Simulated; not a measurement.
## Two states of Ca₂Mn₂Ir₂Pt

```
Mn Ir Ca Pt
1.0
     4.60091    0.04647    0.05902
     0.04647    4.20795   -0.00007
     0.09882   -0.00012    7.34108
Mn Ir Ca Pt
2 2 2 1
Direct
  0.00319 0.01072 0.99543
  0.49907 0.50866 0.99833
  0.99438 0.48842 0.73282
  0.48398 0.00112 0.26510
  0.99242 0.49585 0.17534
  0.50917 0.99315 0.83402
  0.56805 0.43271 0.50333
```

Level: PBE; 420 eV; 4×4×3 (shifted by 0, 0.5, 0 steps) mesh; fermi-dirac occupations (width 0.1 eV); the program, fixed geometry.

State A: Mn1 up, Mn2 down (collinear spin). State B: Mn1 down, Mn2 down, Ir3 down, Ir4 down (collinear spin).

Q: Which state is lower, and how do they differ?

A: State A is lower by 18.3 meV an atom at zero smearing; in free energy at this smearing B lies +15.3 meV an atom from A.

```
state  free energy (meV/atom)  largest moment in a small sphere (μB)  net moment (μB/cell)  gap on mesh (eV)  pressure (GPa)  largest force (eV/Å)
    A                     0.0                                   3.47                  0.37             metal            -1.6                  4.59
    B                    15.3                                   3.43                  8.55             metal            -1.4                  4.26
```

Origin: a cell with a point defect, so it need not be a known compound. Caveats: the k mesh is coarse if the cell is a metal; atoms or cell far from equilibrium.

Of two timed runs behind this (inputs of 7 atoms), the shorter needed 77 s of wall time and the longer 81 s, on one thread (processor not recorded). The program was a development build.
